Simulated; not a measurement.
**C started on a N site in wurtzite AlN, 96 atoms, charge +1**

All numbers come from an electronic-structure code (PAW, plane waves, no spin–orbit coupling) at the single k point (¼, ¼, ¼) without its symmetry partners. The atoms were relaxed with PBEsol in a fixed cell; other functionals are single points on those atoms unless said otherwise. The valence top and gap of the host come from its small cell on a dense mesh, with the band extrema sought between the mesh points, lined up by the mean potential, PBEsol gap 4.09 eV, HSE06 gap 5.54 eV. The charge correction uses an assumed dielectric constant of 8.5.

Cell: a = 9.341 Å, b = 10.787 Å, c = 9.967 Å, α = 90.00°, β = 90.00°, γ = 90.00°.

Nearest atoms after relaxation, from the placed atom (for vacancies from the middle of the vacant sites): Al at 1.94 Å, Al at 1.95 Å, Al at 1.95 Å, Al at 2.19 Å, Al at 2.90 Å, N at 2.94 Å, N at 2.94 Å, N at 2.97 Å.

Chemical potentials μ are those of reference phases of the elements at zero temperature by the same functional (the usual solids, diamond for C, grey Sn, and the molecules H2, N2, O2, F2, Cl2, Br2 and S8).

| functional | E(defect) − E(host) − Σ nμ + q·E_VBM (eV) | monopole (eV) | alignment (eV) | formation energy at E_F = VBM (eV) | moment (μB) | wall time, shared host |
| --- | --- | --- | --- | --- | --- | --- |
| PBEsol | 5.07 | 0.24 | -0.08 | 5.23 | 0 (no spin) | 11 s on NVIDIA GB300 (relaxation) |
| HSE06 | 4.70 | 0.24 | -0.05 | 4.89 | 0 (no spin) | 24 s on NVIDIA GB300 |

HSE06 one-electron levels near the gap (the ten most localised at most), from the host's valence top, not corrected for the charge's images:

```
level (eV)  spin  filling  atoms sharing it  element of the atom with most weight
     -0.26  both     2.00              36.0                                spread
     -0.15  both     2.00              33.9                                spread
     -0.13  both     2.00              24.8                                     C
      0.84  both     0.00               4.7                                     C
```

The charge may sit partly in a band of the host, at the cell's one k point and not at the band edge; then the formation energy is too high and the charge correction doesn't apply as it stands.

The runs had no spin polarisation though PBEsol leaves holes or close levels at the Fermi level; a state of higher spin may be lower.

All elements are taken at their own reference at once; growth conditions shift these energies, within the limits that competing phases set.

One k point and a cell of this size can leave errors of several tenths of an eV in such numbers.
